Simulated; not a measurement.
## Relaxing an invented Be3Te2Se structure

These are results of DFT PBE, scalar-relativistic, plane waves, PAW, not measurements. Cutoff 420 eV, Gaussian smearing, Γ-centred meshes. Cell and atoms relax first on a coarse mesh, the cell is then made exact in the group found at 0.06 to 0.08 Å, and last on a converged mesh; the steps can't lower the symmetry of their start. No spin polarisation.

The guess for Be3Te2Se was proposed by analogy with related compounds (P6_3mc, No. 186). Its size is a guess.

```
Be Te Se
1.0
     3.76700    0.00000    0.00000
    -1.88350    3.26232    0.00000
     0.00000    0.00000   18.45000
Be Te Se
6 4 2
Cartesian
  0.0000 2.1749 2.3062
  0.0000 2.1749 14.6063
  1.8835 1.0874 17.6812
  1.8835 1.0874 11.5312
  0.0000 2.1749 8.4562
  1.8835 1.0874 5.3813
  0.0000 2.1749 12.3001
  1.8835 1.0874 15.3749
  0.0000 2.1749 6.1499
  1.8835 1.0874 3.0751
  0.0000 2.1749 0.0000
  1.8835 1.0874 9.2250
```

The zero of energy is the elements' standard structures at the same level; no fitted shifts are applied.

Problem. What does it relax into?

Solution. The symmetry stays P6_3mc (No. 186). The volume per atom grows by 10.8 %, from 18.9 to 20.9 Å³. The shortest distance goes from 2.31 Å (Be–Se and Be–Te) to 2.25 Å (Be–Se). Conventional cell: a = 3.886 Å, c = 19.204 Å. Be on its first site has 1 Se at 2.25 Å and 3 Te at 2.41 Å; around Be on its second site lie 4 Te at 2.41–2.45 Å; Be on its third site is surrounded by 3 Se at 2.34 Å and 1 Te at 2.46 Å; around Te on its first site lie 4 Be at 2.41–2.45 Å; Se has 4 Be at 2.25–2.34 Å; 1 more site not described.

```cif
data_structure
_symmetry_space_group_name_H-M 'P 1'
_symmetry_Int_Tables_number 1
_cell_length_a 3.8859
_cell_length_b 3.8859
_cell_length_c 19.2044
_cell_angle_alpha 90.000
_cell_angle_beta 90.000
_cell_angle_gamma 120.000
_cell_volume 251.14
loop_
_atom_site_label
_atom_site_type_symbol
_atom_site_fract_x
_atom_site_fract_y
_atom_site_fract_z
_atom_site_occupancy
Be1 Be 0.33333 0.66667 0.11759 1
Be2 Be 0.33333 0.66667 0.79136 1
Be3 Be 0.66667 0.33333 0.96504 1
Be4 Be 0.66667 0.33333 0.61759 1
Be5 Be 0.33333 0.66667 0.46504 1
Be6 Be 0.66667 0.33333 0.29136 1
Te1 Te 0.33333 0.66667 0.66389 1
Te2 Te 0.66667 0.33333 0.83673 1
Te3 Te 0.33333 0.66667 0.33673 1
Te4 Te 0.66667 0.33333 0.16389 1
Se1 Se 0.33333 0.66667 0.00040 1
Se2 Se 0.66667 0.33333 0.50040 1
```

Problem. Give its energy and gap.

Solution. The energy over the elements is −0.463 eV/atom and the gap on the 12×12×2 mesh of the 12-atom cell is 2.05 eV.

The last run used Gaussian smearing of 0.02 eV. These runs have no spin–orbit coupling, which can matter for Te. Kohn–Sham gaps at this level usually fall short of measured ones. The missing spin–orbit coupling can work the other way here. The reference forms of Se and Te are held partly by dispersion forces, which this level lacks. Symmetry constrained the relaxation, so the result can be a saddle point. Another cell of the same search, in Imm2, lies 19 meV/atom lower, so this cell isn't the stable form at this level.

Timing: 3 of the runs behind this (PBE cell relaxation; inputs of 6 to 12 atoms) needed 16 s to 2.1 min of wall time each, on one thread of Intel Xeon 6975P-C (Granite Rapids). Launch command: `dft run input.yaml --threads 1 --pin off --max-ram 2560MiB --backend cpu --events-out ev --progress --plain --runs-dir out`. The hosts were shared, and the program was a development build.
